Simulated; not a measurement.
Computed with DFT PBE, scalar-relativistic, plane waves, PAW. All cells share a 420 eV cutoff and Γ-centred k meshes spaced at most about 0.3 Å⁻¹ (about 0.25 or finer for metals, 2π included). Spin is collinear in cells that carry moments; the others ran without spin or lost their moments.

These are static total energies at zero pressure.

Question: Order these relaxed structures of NiGe2O5 by energy, lowest first, with the energy over the lowest of them.
A.
(no moments)
```
CELL_PARAMETERS angstrom
1.50723 0.87020 12.75924
-1.50723 0.87020 12.75924
0.00000 -1.74040 12.75924
ATOMIC_POSITIONS crystal
Ni 0.00000 0.00000 0.00000
Ge 0.12812 0.12812 0.12812
Ge 0.87188 0.87188 0.87188
O 0.50000 0.50000 0.50000
O 0.35602 0.35602 0.35602
O 0.64398 0.64398 0.64398
O 0.22911 0.22911 0.22911
O 0.77089 0.77089 0.77089
```

B.
(parallel moments up to 0.9 μB)
```
CELL_PARAMETERS angstrom
3.82310 0.00000 0.00000
0.00000 3.82310 0.00000
0.00000 0.00000 7.10625
ATOMIC_POSITIONS crystal
Ge 0.00000 0.00000 0.00000
Ge 0.00000 0.00000 0.50000
Ni 0.50000 0.50000 0.50000
O 0.00000 0.00000 0.76048
O 0.00000 0.00000 0.23952
O 0.50000 0.00000 0.50000
O 0.00000 0.50000 0.50000
O 0.50000 0.50000 0.00000
```

C.
(parallel moments up to 1.2 μB)
```
CELL_PARAMETERS angstrom
6.59500 0.00000 0.00000
0.00000 6.59500 0.00000
0.00000 0.00000 3.23626
ATOMIC_POSITIONS crystal
Ge 0.00000 0.50000 0.50000
Ge 0.50000 0.00000 0.50000
Ni 0.50000 0.50000 0.00000
O 0.18014 0.50000 0.00000
O 0.81986 0.50000 0.00000
O 0.50000 0.18014 0.00000
O 0.50000 0.81986 0.00000
O 0.50000 0.50000 0.50000
```

Answer: A (0 meV/atom), C (224 meV/atom), B (253 meV/atom). Forms: A R-3m; C P4/mmm; B P4/mmm. Counting O atoms around Ge and Ni (those within 1.25 times the shortest such distance or 1.15 times the sum of covalent radii; a plus sign parts nearer from farther groups; a slash parts the counts of unlike sites): A has Ni 6, Ge 3+3; C has Ni 2+4, Ge 4; B has Ni 4, Ge 2/6. All come from invented guesses.

For metals, differences of a few meV/atom aren't resolved. No dispersion correction is applied, so the spacing and binding between layers, chains or molecules are poorly described (R-3m), and this can change margins and order among such cells. In such compounds of Ni a zero gap at this level may well be an artefact, since no Hubbard U is applied. A magnetic state wasn't ruled out in cells without spin, among them R-3m. Another magnetic order may lie lower. Cells relaxed within their symmetry can be saddle points. Some types were kept out of the candidates beforehand, so the set may lack a known form.
